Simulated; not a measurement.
**Kick test of a cell of Sn3PbO4**

The cell was found from a structure generator's guess, not taken from experiment.

These are results of DFT PBE, scalar-relativistic, plane waves, PAW, not measurements. Cutoff 420 eV; k points 8×8×4 on the computed 8-atom cell (Γ-centred); Gaussian smearing, width 0.02 eV; no spin polarisation.

The cell below (8 atoms, space group P4mm (No. 99)) is relaxed within its symmetry.

```xyz
8
Lattice="3.9069 0.0000 0.0000 0.0000 3.9069 0.0000 0.0000 0.0000 10.3957" Properties=species:S:1:pos:R:3 pbc="T T T"
Sn    1.9535    1.9535    8.8410
Sn    1.9535    1.9535    3.8315
Sn    0.0000    0.0000    6.5450
Pb    0.0000    0.0000    1.4428
O     1.9535    0.0000    2.7289
O     0.0000    1.9535    7.7322
O     1.9535    0.0000    7.7322
O     0.0000    1.9535    2.7289
```

For the test it was strained at random (σ = 1.5 % a component), the atoms were moved at random (σ = 0.10 Å), and all was relaxed again on a coarse 4×4×2 mesh (in the run’s order of axes) with 0.10 eV smearing, with no symmetry imposed.

No dispersion correction is applied, so the spacing and binding between layers, chains or molecules are poorly described. Spin–orbit coupling, which can matter for Pb, is left out.

Task: Is the structure stable against such a distortion?

Result: It returns, within 1 meV/atom of the unmoved cell on that mesh and with the same symmetry when read at 0.1 Å (P1 at 0.01 Å, so small strains and shifts remain). No instability shows in this cell; modes of other wave vectors, which need another repeat, aren't tested.

Wall-clock times with 8 atoms in the input, where recorded: PBE single point, 4.4 s; PBE cell relaxation (2 runs), 65 s to 1.9 min each. They ran on 4 threads of Intel Xeon at 2.5 GHz (Skylake/Cascade Lake). Launch command: `dft run input.yaml --threads 4 --pin off --max-ram 8192MiB --backend cpu --events-out ev --progress --plain --runs-dir out`. Each time covers all that its run computed. The hosts were shared, so the times are rough. The program was a development build.
